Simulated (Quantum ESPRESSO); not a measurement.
# Ionisation energy and electron affinity at C(110), part 2 of 6

How deep do the band edges lie under the vacuum at C(110), and what does relaxation change?

Quantum ESPRESSO 7.5; plane-wave DFT, PBE, GBRV ultrasoft pseudopotentials.

So far: Starting point; Self-consistent run of the ideal slab; Electrostatic potential of the ideal slab; Macroscopic average.

## (5) Relaxing the ions

Both faces relax; the three middle layers are held, so that the slab's middle stays bulk-like.

Contents of relax.in:

```
&control
  prefix = 'relax'
  outdir = './out'
  pseudo_dir = './pseudo'
  nstep = 60
  forc_conv_thr = 0.001
  calculation = 'relax'
/
&system
  ibrav = 0
  nat = 18
  ntyp = 1
  ecutwfc = 40
  ecutrho = 200
  occupations = 'smearing'
  smearing = 'fd'
  degauss = 0.002
/
&electrons
  conv_thr = 1e-07
  mixing_beta = 0.4
  electron_maxstep = 120
  mixing_mode = 'plain'
/
&ions
/
ATOMIC_SPECIES
  C   12.0110  c_pbe_v1.2.uspp.F.UPF
CELL_PARAMETERS angstrom
  3.57000000000000 0.00000000000000 0.00000000000000
  0.00000000000000 2.52437120883597 0.00000000000000
  0.00000000000000 0.00000000000000 26.09748483534390
ATOMIC_POSITIONS crystal
  C   0.000000000000 0.000000000000 0.306542950421
  C   0.250000000000 0.500000000000 0.306542950421
  C   0.500000000000 0.500000000000 0.354907212816
  C   0.750000000000 0.000000000000 0.354907212816
  C   0.000000000000 0.000000000000 0.403271475211
  C   0.250000000000 0.500000000000 0.403271475211
  C   0.500000000000 0.500000000000 0.451635737605 0 0 0
  C   0.750000000000 0.000000000000 0.451635737605 0 0 0
  C   0.000000000000 0.000000000000 0.500000000000 0 0 0
  C   0.250000000000 0.500000000000 0.500000000000 0 0 0
  C   0.500000000000 0.500000000000 0.548364262395 0 0 0
  C   0.750000000000 0.000000000000 0.548364262395 0 0 0
  C   0.000000000000 0.000000000000 0.596728524789
  C   0.250000000000 0.500000000000 0.596728524789
  C   0.500000000000 0.500000000000 0.645092787184
  C   0.750000000000 0.000000000000 0.645092787184
  C   0.000000000000 0.000000000000 0.693457049579
  C   0.250000000000 0.500000000000 0.693457049579
K_POINTS automatic
  4 6 1 0 0 0
```

Run with:

```sh
$ OMP_NUM_THREADS=1 mpirun -n 4 pw.x -nk 2 -in relax.in > relax.out
```

Log:

```text
[banner, memory and clock lines left out]
Program PWSCF v.7.5 starts
[citation notice left out]

[...]
Message from routine setup:
[...]
bravais-lattice index     =            0
     lattice parameter (alat)  =       6.7463  a.u.
     unit-cell volume          =    1587.1453 (a.u.)^3
     number of atoms/cell      =           18
     number of atomic types    =            1
     number of electrons       =        72.00
     number of Kohn-Sham states=           43
     kinetic-energy cutoff     =      40.0000  Ry
     charge density cutoff     =     200.0000  Ry
     scf convergence threshold =      1.0E-07
     mixing beta               =       0.4000
     number of iterations used =            8  plain     mixing
     energy convergence thresh.=      1.0E-04
     force convergence thresh. =      1.0E-03
     Exchange-correlation= SLA  PW   PBE  PBE
                           (   1   4   3   4   0   0   0)
     nstep                     =           60

[...]
PseudoPot. # 1 for C  read from file:
     ./pseudo/c_pbe_v1.2.uspp.F.UPF
     Pseudo is Ultrasoft + core correction, Zval =  4.0
     Generated by new atomic code, or converted to UPF format
     Using radial grid of  721 points,  4 beta functions with:
                l(1) =   0
                l(2) =   0
                l(3) =   1
                l(4) =   1
     Q(r) pseudized with  8 coefficients,  rinner =    1.100   1.100   1.100

     atomic species   valence    mass     pseudopotential
     C                 4.00    12.01100     C ( 1.00)

      8 Sym. Ops., with inversion, found ( 4 have fractional translation)

[...]
number of k points=    12  Fermi-Dirac smearing, width (Ry)=  0.0020
[...]
Dense  grid:    75857 G-vectors     FFT dimensions: (  32,  24, 225)

     Smooth grid:    54355 G-vectors     FFT dimensions: (  32,  20, 200)

     Initial potential from superposition of free atoms

     starting charge      71.9993, renormalised to      72.0000

     negative rho (up, down):  6.528E-04 0.000E+00
     Starting wfcs are   72 randomized atomic wfcs

     per-process dynamical memory:    52.0 Mb

     Self-consistent Calculation

     iteration #  1     ecut=    40.00 Ry     beta= 0.40
     Davidson diagonalization with overlap
     ethr =  1.00E-02,  avg # of iterations =  2.3

     negative rho (up, down):  2.768E-04 0.000E+00

     total energy              =    -206.11209227 Ry
     estimated scf accuracy    <       0.99551113 Ry

     iteration #  2     ecut=    40.00 Ry     beta= 0.40
[...]
negative rho (up, down):  1.169E-04 0.000E+00

[...]
total energy              =    -206.05949084 Ry
     estimated scf accuracy    <       0.25785109 Ry

     iteration #  3     ecut=    40.00 Ry     beta= 0.40
[...]
negative rho (up, down):  7.179E-05 0.000E+00

[...]
total energy              =    -206.05996049 Ry
     estimated scf accuracy    <       0.13791330 Ry

     iteration #  4     ecut=    40.00 Ry     beta= 0.40
[...]
negative rho (up, down):  9.866E-05 0.000E+00

[...]
total energy              =    -206.08214029 Ry
     estimated scf accuracy    <       0.01026398 Ry

     iteration #  5     ecut=    40.00 Ry     beta= 0.40
[...]
negative rho (up, down):  1.356E-04 0.000E+00

[...]
total energy              =    -206.08389616 Ry
     estimated scf accuracy    <       0.00084351 Ry

     iteration #  6     ecut=    40.00 Ry     beta= 0.40
[...]
negative rho (up, down):  1.614E-04 0.000E+00

[...]
total energy              =    -206.08401148 Ry
     estimated scf accuracy    <       0.00013645 Ry

     iteration #  7     ecut=    40.00 Ry     beta= 0.40
[...]
negative rho (up, down):  1.759E-04 0.000E+00

[...]
total energy              =    -206.08402557 Ry
     estimated scf accuracy    <       0.00000983 Ry

     iteration #  8     ecut=    40.00 Ry     beta= 0.40
[...]
negative rho (up, down):  1.846E-04 0.000E+00

[...]
total energy              =    -206.08402835 Ry
     estimated scf accuracy    <       0.00000053 Ry

     iteration #  9     ecut=    40.00 Ry     beta= 0.40
[...]
negative rho (up, down):  1.987E-04 0.000E+00

[...]
End of self-consistent calculation

          k = 0.0000 0.0000 0.0000 (  6783 PWs)   bands (ev):

   -19.2614 -18.4820 -17.3781 -15.9648 -14.2877 -12.5052 -11.0497 -10.6038
   -10.5687 -10.3893  -9.8906  -8.8587  -7.5011  -6.9219  -6.7465  -5.8287
    -5.4916  -5.1750  -4.1661  -3.9684  -3.8869  -3.5183  -3.1644  -2.6673
    -1.7423  -1.6787  -1.6617  -0.5771  -0.0024   0.4286   0.4375   1.2423
     1.8445   1.8449   1.9739   2.3484   4.3827   4.7088   6.9013   7.5420
     7.5793   7.7362   8.0247

          k = 0.0000 0.2357 0.0000 (  6795 PWs)   bands (ev):

   -18.7520 -17.9756 -16.8765 -15.4701 -13.8026 -12.0348 -10.5985 -10.5154
   -10.1133  -9.9431  -9.8161  -8.8031  -7.4682  -6.5028  -6.3393  -6.1041
    -5.8224  -5.4186  -5.1040  -4.8381  -4.5181  -3.9146  -3.6708  -3.4645
    -2.9633  -2.3700  -1.8069  -1.6937  -1.3985  -0.7025  -0.5018  -0.1877
    -0.1522   0.2913   1.3681   1.3709   4.4567   4.6577   7.2203   7.3344
     8.0127   8.5556   8.6031

[...]
the Fermi energy is     2.5573 ev

!    total energy              =    -206.08402862 Ry
     estimated scf accuracy    <       0.00000010 Ry
     smearing contrib. (-TS)   =      -0.00105873 Ry
     internal energy E=F+TS    =    -206.08296988 Ry

     The total energy is F=E-TS. E is the sum of the following terms:
     one-electron contribution =   -5230.40120819 Ry
     hartree contribution      =    2639.59839983 Ry
     xc contribution           =     -65.43971234 Ry
     ewald contribution        =    2450.15955081 Ry

     convergence has been achieved in   9 iterations

     negative rho (up, down):  1.987E-04 0.000E+00

     Forces acting on atoms (cartesian axes, Ry/au):

     atom    1 type  1   force =     0.18208298   -0.00000000    0.04275569
     atom    2 type  1   force =    -0.18208298    0.00000000    0.04275569
     atom    3 type  1   force =     0.03553344    0.00000000   -0.04281050
[...]
atom    9 type  1   force =     0.00239065    0.00000000    0.00000000
     atom   10 type  1   force =    -0.00239065    0.00000000    0.00000000
     atom   11 type  1   force =     0.00411167   -0.00000000    0.00076805
     atom   12 type  1   force =    -0.00411167    0.00000000    0.00076805
     atom   13 type  1   force =     0.01492376   -0.00000000    0.00006295
     atom   14 type  1   force =    -0.01492376    0.00000000    0.00006295
     atom   15 type  1   force =     0.03553344    0.00000000    0.04281050
     atom   16 type  1   force =    -0.03553344   -0.00000000    0.04281050
     atom   17 type  1   force =     0.18208298    0.00000000   -0.04275569
     atom   18 type  1   force =    -0.18208298    0.00000000   -0.04275569

     Total force =     0.391409     Total SCF correction =     0.000762

     BFGS Geometry Optimization
     Energy error            =      1.5E-01 Ry
     Gradient error          =      1.8E-01 Ry/Bohr

     number of scf cycles    =   1
     number of bfgs steps    =   0

     energy             new  =    -206.0840286163 Ry

     new trust radius        =       0.1870354511 bohr
     new conv_thr            =       0.0000001000 Ry

ATOMIC_POSITIONS (crystal)
C                0.0269899615       -0.0000000000        0.3074099051
C                0.2230100385        0.5000000000        0.3074099051
C                0.5052670833        0.5000000000        0.3540391467
C                0.7447329167        0.0000000000        0.3540391467
C                0.0022121323        0.0000000000        0.4032701987
C                0.2477878677        0.5000000000        0.4032701987
C                0.5000000000        0.5000000000        0.4516357376    0   0   0
C                0.7500000000        0.0000000000        0.4516357376    0   0   0
C                0.0000000000        0.0000000000        0.5000000000    0   0   0
C                0.2500000000        0.5000000000        0.5000000000    0   0   0
C                0.5000000000        0.5000000000        0.5483642624    0   0   0
C                0.7500000000        0.0000000000        0.5483642624    0   0   0
C                0.0022121323       -0.0000000000        0.5967298013
C                0.2477878677        0.5000000000        0.5967298013
C                0.5052670833        0.5000000000        0.6459608533
C                0.7447329167       -0.0000000000        0.6459608533
C                0.0269899615        0.0000000000        0.6925900949
C                0.2230100385        0.5000000000        0.6925900949

[...]
NEW-OLD atomic charge density approx. for the potential

     negative rho (up, down):  6.999E-04 0.000E+00

     per-process dynamical memory:    61.8 Mb

[...]
!    total energy              =    -206.17733556 Ry
[...]
Total force =     0.154181     Total SCF correction =     0.000801
[...]
number of bfgs steps    =   1
[...]
energy             new  =    -206.1773355633 Ry
[...]
new trust radius        =       0.0897275143 bohr
[...]
!    total energy              =    -206.19936448 Ry
[...]
Total force =     0.112635     Total SCF correction =     0.000250
[...]
number of bfgs steps    =   2
[...]
energy             new  =    -206.1993644845 Ry
[...]
new trust radius        =       0.0831916570 bohr
[...]
!    total energy              =    -206.21212737 Ry
[...]
Total force =     0.053603     Total SCF correction =     0.000328
[...]
number of bfgs steps    =   3
[...]
energy             new  =    -206.2121273702 Ry
[...]
new trust radius        =       0.0401514272 bohr
[...]
!    total energy              =    -206.21345854 Ry
[...]
Total force =     0.040484     Total SCF correction =     0.000189
[...]
number of bfgs steps    =   4
[...]
energy             new  =    -206.2134585433 Ry
[...]
new trust radius        =       0.0164732278 bohr
[...]
!    total energy              =    -206.21439702 Ry
[...]
Total force =     0.023826     Total SCF correction =     0.000242
[...]
number of bfgs steps    =   5
[...]
energy             new  =    -206.2143970196 Ry
[...]
new trust radius        =       0.0181205506 bohr
[...]
!    total energy              =    -206.21518917 Ry
[...]
Total force =     0.018172     Total SCF correction =     0.000048
[...]
number of bfgs steps    =   6
[...]
energy             new  =    -206.2151891738 Ry
[...]
new trust radius        =       0.0271808258 bohr
[...]
!    total energy              =    -206.21615059 Ry
[...]
Total force =     0.018293     Total SCF correction =     0.000040
[...]
number of bfgs steps    =   7
[...]
energy             new  =    -206.2161505939 Ry
[...]
new trust radius        =       0.0405599649 bohr
[...]
Self-consistent Calculation

     iteration #  1     ecut=    40.00 Ry     beta= 0.40
     Davidson diagonalization with overlap
     ethr =  1.00E-06,  avg # of iterations =  6.9

     negative rho (up, down):  2.625E-04 0.000E+00

     total energy              =    -206.21649741 Ry
     estimated scf accuracy    <       0.00225104 Ry

[...]
iteration #  9     ecut=    40.00 Ry     beta= 0.40
[...]
negative rho (up, down):  2.398E-04 0.000E+00

[...]
End of self-consistent calculation

          k = 0.0000 0.0000 0.0000 (  6783 PWs)   bands (ev):

   -19.0710 -18.4825 -17.5953 -16.1753 -14.2904 -12.3279 -10.8824 -10.4963
   -10.3897 -10.3681  -9.8031  -9.0316  -7.7056  -6.7714  -6.4576  -5.7735
    -5.4822  -4.7531  -4.1316  -3.9157  -3.6049  -3.4915  -3.3289  -3.3148
    -2.2948  -1.7337  -1.2080  -1.1010  -0.0804   0.2387   0.6894   0.8292
     1.3643   1.8980   2.4868   2.8837   5.4987   5.9409   7.0895   7.6129
     7.6248   7.7963   8.2643

          k = 0.0000 0.2357 0.0000 (  6795 PWs)   bands (ev):

   -18.5620 -17.9784 -17.0982 -15.6865 -13.8136 -11.8703 -10.4486 -10.2741
   -10.0498  -9.9602  -9.7086  -8.9473  -7.6461  -6.3470  -6.0561  -6.0356
    -5.7461  -5.7455  -5.1167  -5.0853  -4.4306  -4.0401  -3.4989  -3.3053
    -3.0763  -2.7957  -1.7588  -1.7337  -1.2793  -1.0615  -0.5724  -0.3260
    -0.2289   0.6758   1.6928   1.7248   5.7017   5.9697   7.3682   7.5578
     8.2306   8.4125   8.5214

[...]
the Fermi energy is     2.9123 ev

!    total energy              =    -206.21694408 Ry
     estimated scf accuracy    <          4.2E-10 Ry
     smearing contrib. (-TS)   =      -0.00053705 Ry
     internal energy E=F+TS    =    -206.21640704 Ry

     The total energy is F=E-TS. E is the sum of the following terms:
     one-electron contribution =   -5348.25216593 Ry
     hartree contribution      =    2698.95141161 Ry
     xc contribution           =     -66.03517358 Ry
     ewald contribution        =    2509.11952086 Ry

     convergence has been achieved in   9 iterations

     negative rho (up, down):  2.398E-04 0.000E+00

     Forces acting on atoms (cartesian axes, Ry/au):

     atom    1 type  1   force =    -0.00336703    0.00000000    0.00287388
     atom    2 type  1   force =     0.00336703    0.00000000    0.00287388
     atom    3 type  1   force =     0.00206513   -0.00000000   -0.00421854
```

Elapsed: 2.7 min, on 4 MPI ranks of Arm Neoverse V1, shared host; peak memory 0.45 GiB; 11 min of CPU time.

Relaxation path:

| step | energy less that of the first step (eV) | largest force (eV/Å) |
| --- | --- | --- |
| 1 | 0.0000 | 4.8089 |
| 2 | -1.2695 | 1.5402 |
| 3 | -1.5692 | 1.3387 |
| 4 | -1.7429 | 0.6266 |
| 5 | -1.7610 | 0.4408 |
| 6 | -1.7738 | 0.2501 |
| 7 | -1.7845 | 0.1565 |
| 8 | -1.7976 | 0.1666 |
| 9 | -1.8084 | 0.1355 |
| 10 | -1.8107 | 0.0649 |
| 11 | -1.8112 | 0.0118 |

The atoms that moved most (Å):

| atom | dx | dy | dz | length |
| --- | --- | --- | --- | --- |
| C1 | 0.107 | 0.000 | 0.172 | 0.203 |
| C2 | -0.107 | 0.000 | 0.172 | 0.203 |
| C18 | -0.107 | 0.000 | -0.172 | 0.203 |
| C17 | 0.107 | 0.000 | -0.172 | 0.203 |
| C16 | -0.033 | 0.000 | 0.032 | 0.046 |
| C15 | 0.033 | 0.000 | 0.032 | 0.046 |
| C3 | 0.033 | 0.000 | -0.032 | 0.046 |
| C4 | -0.033 | 0.000 | -0.032 | 0.046 |

The relaxation lowers the energy by 101 meV an atom. On the free atoms the largest force ends at 0.012 eV/Å.

Read from the output:

| Property | Result |
| --- | --- |
| free energy | -2805.7273 eV |
| energy at zero smearing | -2805.7239 eV |
| Fermi energy | 2.921 eV |

The program's own clock; routines nest. Time by routine:

| routine | wall time (s) | calls |
| --- | --- | --- |
| PWSCF | 162.5 | 1 |
| electrons | 156.9 | 11 |
| c_bands | 136 | 94 |
| cegterg | 129 | 564 |
| h_psi | 77.44 | 2707 |
| fftw | 50.99 | 154686 |
| vloc_psi | 49.8 | 2707 |
| calbec | 20.99 | 3535 |
| sum_band | 16.58 | 94 |
| h_psi:calbec | 13.79 | 2707 |
| add_vuspsi | 13.53 | 2707 |
| s_psi | 13.44 | 2707 |
| cdiaghg | 4.91 | 2635 |
| forces | 4.02 | 11 |

[end of part 2 of 6]

[Logs are printed without paths, hosts, clocks, repeated set-up lines and the standing remarks that a program may print on its own settings, such as how far it seeks lower states.]

[Hosts, paths, dates, database ids (printed as entryN), source tags and the programs' standing remarks are cut or masked in the printed files.]

[Maps of the electrostatic potential energy from the unnamed code leave out the sawtooth potential of an applied field or a dipole correction, so their vacuum need not be flat; planar profiles and work functions include it.]
